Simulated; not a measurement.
input.yaml

```yaml
crystal:
  lattice:
    - [4.9293897617, 0.0, 0.0]
    - [0.0, 4.9293897617, 0.0]
    - [0.0, 0.0, 4.9293897617]
  atoms:
    - { symbol: Os, position: [1.0, 1.0, 1.0] }
    - { symbol: Os, position: [0.5, 0.5, 0.5] }
    - { symbol: Os, position: [0.25, 0.0, 0.5] }
    - { symbol: Os, position: [0.75, 1.0, 0.5] }
    - { symbol: Os, position: [0.5, 0.25, 0.0] }
    - { symbol: Os, position: [0.5, 0.75, 0.0] }
    - { symbol: Os, position: [0.0, 0.5, 0.25] }
    - { symbol: Os, position: [0.0, 0.5, 0.75] }
hamiltonian:
  xc: rpbe
  pseudopotentials:
    kind: paw
    paw:
      Os: "pseudopotentials/Os.paw"
basis:
  ecutwfc: 420
  fft_grid_basis: typed
kpoints:
  mp_grid: { grid: [7, 7, 7], shift: [0, 0, 0] }
magnetization:
  spin_polarized: false
scf:
  occupations: { method: fermi_dirac, width: 0.1 }
output:
  write_density: true
  write_potential: true
  elf: true
  volumetric_format: npy
```

and its output:

```
Engine: dft, aarch64-unknown-linux-gnu
Pseudopotentials: kind: paw
Pseudopotential: Os, paw, valence charge 16, recommended cutoff 420 eV (normal) 
Functional definition: RPBE
  parameter kappa = 0.804
  parameter beta = 0.06672455060314922
  exchange = rpbe_x(kappa = kappa, mu = beta*pi^2/3)
  correlation = pbe_c(beta = beta)
Crystal: 8 atoms, lattice volume = 119.779 Å³
Basis set: ecut = 420 eV, 2325 PW (Γ)
Bands: 77, of which v1, the nominal top of the filled ones, is band 64 counted from 1 (63 counted from 0)
Symmetry: 48 space group operations
Space group: Pm-3n (ITA 223), of the structure as read, at distance tolerance 4.9e-5 Å
k-points: 20 of 343
Non-local potential: Os, projectors of the file, l = 0: 3, l = 1: 2, l = 2: 2, l = 3: 1
PAW form: soft (Blöchl's): semilocal exchange-correlation on the pseudo side does not see the compensation charge
PAW frozen core: Os, regenerated for the run's functional, and the local potential with it (the file was generated under x = pbe(κ = 0.804, μ = 0.2195149727645171), c = pbe(β = 0.06672455060314922))
PAW one-centre angular grid: Os, 590 points (default); XC on 64 Gauss nodes
Initial density: superposition of atomic densities (neutral atoms: chi_scale 0, normalization atom), corrected by the library's trained network
Initial wavefunctions: pseudopotential atomic-orbital guess
Functional: x = rpbe, c = pbe(β = 0.06672455060314922)
SCF iter   1: F=—  HF=-91177.018770 eV  |F-HF|=—  |Δ(HF+E_count)|=         —  Δρ=9.98e-3  dr2=1.41e-1  ethr=1.77e-3  ⟨swp⟩=5.0  Hψ=4653  notcnv=0
SCF iter   2: F=—  HF=-91177.014540 eV  |F-HF|=—  |Δ(HF+E_count)|=   4.23e-3  Δρ=5.08e-3  dr2=4.05e-2  ethr=1.10e-4  ⟨swp⟩=1.0  Hψ=1780  notcnv=0
SCF iter   3: F=—  HF=-91177.012671 eV  |F-HF|=—  |Δ(HF+E_count)|=   1.87e-3  Δρ=6.14e-4  dr2=5.09e-4  ethr=3.16e-5  ⟨swp⟩=1.4  Hψ=1573  notcnv=0
SCF iter   4: F=—  HF=-91177.012630 eV  |F-HF|=—  |Δ(HF+E_count)|=   4.14e-5  Δρ=1.29e-4  dr2=1.34e-5  ethr=3.98e-7  ⟨swp⟩=2.0  Hψ=2137  notcnv=0
SCF iter   5: F=—  HF=-91177.012632 eV  |F-HF|=—  |Δ(HF+E_count)|=   2.14e-6  Δρ=2.93e-5  dr2=6.32e-7  ethr=1.04e-8  ⟨swp⟩=2.5  Hψ=2499  notcnv=0
SCF iter   6: F=-91177.012632 eV  HF=-91177.012632 eV  |F-HF|=6.98e-10  |Δ(HF+E_count)|=  9.90e-10  Δρ=3.83e-6  dr2=1.05e-8  ethr=7.81e-11  ⟨swp⟩=3.7  Hψ=3498  notcnv=0
SCF 1 converged in 6 iterations: F = -91177.012632 eV  dr2 = 1.05e-8
SCF converged after 6 iterations
Free energy (F): -91177.012632 eV
Harris-Foulkes:  -91177.012632 eV  (|F-HF|=6.98e-10)
Internal energy: -91176.700142 eV  (E = F + TS)
E sigma→0 (E₀):  -91176.856387 eV
Entropy (-TS):   -0.312490 eV (-39.061 meV/atom)
Fermi energy:    24.306024 eV
--- Per-component energies (eV) ---
  E_band       = -731.696583
  E_kinetic    = 4494.984473
  E_local      = -6887.793621  (includes V_loc(G=0)·N_el)
  E_nonlocal   = -23.826492
  E_hartree    = 2809.747359
  E_xc         = -2131.683404
  E_vxc        = -2266.096204  (∫ρ·V_xc dr)
  E_paw        = -72197.777751  (= ΣΔE_a)
  E_vpaw       = -1668.455725  (= ΣTr[D̂ρ^β])
  E_aug_tail   = -0.000607  (compensation charges beyond the density's cutoff)
  E_ewald      = -17240.160037
  E_core_change = -0.190061  (= ΣΔE_core)
  E_smearing   = -0.312490  (= −TS)
  E_closure    = 0.000000  (closes the sum)
  Σ components = -91177.012632   (vs F -91177.012632, Δ=0.00e0)
--- Band table (eV; the first three rows and the last of 20) ---
  k-point 0: bands = ["-62.3520", "-62.3198", "-62.3198", "-62.2171", "-62.2171", "-62.2171", "-62.1652", "-62.1543", "-22.6045", "-22.6045", "-22.5088", "-22.0302", "-22.0302", "-22.0302", "-21.8305", "-21.8305", "-21.8305", "-21.5964", "-21.5964", "-21.5964", "-21.5296", "-21.5296", "-21.5296", "-21.4064", "-21.4064", "-21.4064", "-21.3947", "-21.3947", "-21.3947", "-21.2027", "-21.2027", "-21.2027", "13.7002", "16.7243", "16.7243", "17.9694", "18.2428", "18.2428", "18.2428", "18.4444", "19.3024", "19.3024", "19.3024", "19.6588", "19.6588", "19.6588", "20.0014", "20.3057", "20.3057", "20.6684", "20.6684", "20.9952", "20.9952", "20.9952", "21.7672", "21.7672", "21.7672", "23.5095", "23.5095", "23.5095", "23.6118", "23.6118", "23.6118", "23.8878", "23.8878", "24.7533", "24.7533", "25.6068", "25.6068", "25.6068", "26.3324", "26.3324", "26.3324", "28.0476", "28.0476", "28.0476", "29.5749"]
  k-point 1: bands = ["-62.3489", "-62.3206", "-62.3161", "-62.2231", "-62.2171", "-62.2171", "-62.1646", "-62.1550", "-22.6067", "-22.5764", "-22.4819", "-22.0258", "-22.0258", "-21.9991", "-21.8439", "-21.8439", "-21.8056", "-21.5931", "-21.5875", "-21.5875", "-21.5439", "-21.5439", "-21.5329", "-21.4306", "-21.4224", "-21.3948", "-21.3948", "-21.3900", "-21.3900", "-21.2702", "-21.2042", "-21.2042", "13.8883", "16.6612", "16.9197", "17.5602", "18.2699", "18.2699", "18.4815", "18.7359", "19.1604", "19.1604", "19.2354", "19.3205", "19.7546", "19.7546", "19.9180", "20.0331", "20.6476", "20.6747", "20.7480", "20.9141", "20.9141", "21.1842", "21.8707", "21.8707", "21.9524", "22.8764", "23.4308", "23.4308", "23.4928", "23.8241", "23.8241", "23.8876", "24.5850", "24.6520", "24.7278", "25.6526", "25.6526", "25.7520", "26.0330", "26.0330", "26.3389", "26.8012", "28.2189", "28.2189", "29.3421"]
  k-point 2: bands = ["-62.3417", "-62.3231", "-62.3043", "-62.2392", "-62.2171", "-62.2171", "-62.1632", "-62.1569", "-22.6089", "-22.5727", "-22.3275", "-22.0164", "-22.0164", "-21.9120", "-21.8681", "-21.8681", "-21.7422", "-21.5954", "-21.5954", "-21.5839", "-21.5476", "-21.5476", "-21.5457", "-21.5422", "-21.4686", "-21.4393", "-21.3824", "-21.3824", "-21.3718", "-21.3718", "-21.2076", "-21.2076", "14.4208", "16.4975", "17.1507", "17.2659", "18.3143", "18.3143", "18.4604", "18.8557", "18.9310", "18.9310", "19.0248", "19.3739", "19.7482", "19.8720", "19.8720", "20.1279", "20.7104", "20.8265", "21.0517", "21.0517", "21.1954", "21.2179", "21.8236", "21.8236", "22.1705", "22.4016", "23.1434", "23.1434", "23.4507", "23.9688", "24.2862", "24.2862", "24.2881", "24.3781", "25.1443", "25.4973", "25.4973", "25.5474", "25.9957", "26.0379", "26.0379", "26.3403", "28.3111", "28.3111", "28.6571"]
  k-point 19: bands = ["-62.2869", "-62.2835", "-62.2835", "-62.2605", "-62.2605", "-62.2591", "-62.1648", "-62.1647", "-22.1436", "-22.1436", "-22.1386", "-21.9165", "-21.9165", "-21.8995", "-21.7909", "-21.7784", "-21.7011", "-21.7011", "-21.6924", "-21.6690", "-21.6690", "-21.6441", "-21.5754", "-21.5754", "-21.5697", "-21.5697", "-21.4701", "-21.4608", "-21.4608", "-21.4515", "-21.4515", "-21.4500", "17.4266", "17.6233", "17.6233", "17.9394", "17.9559", "17.9559", "18.1649", "18.2443", "19.1866", "19.1866", "19.2512", "19.2512", "20.0417", "20.0417", "20.1973", "20.1973", "20.2627", "20.2836", "20.3125", "20.5266", "20.5266", "21.3430", "21.5776", "21.5776", "22.7649", "22.7649", "23.3147", "23.4873", "23.8870", "23.8870", "24.3675", "24.5614", "24.5614", "24.6753", "24.7171", "24.7171", "25.4768", "25.5115", "25.5115", "25.6563", "25.6563", "25.7922", "25.7922", "26.2769", "26.6961"]
```

Launched by

```sh
dft run input.yaml --threads 4 --pin off --max-ram 8192MiB --backend cpu --events-out ev --progress --plain --runs-dir out
```

On 4 threads of Arm Neoverse V1 (shared host) this took about 3.2 s of wall time and 12 s of CPU time, with 0.54 GiB at the peak.
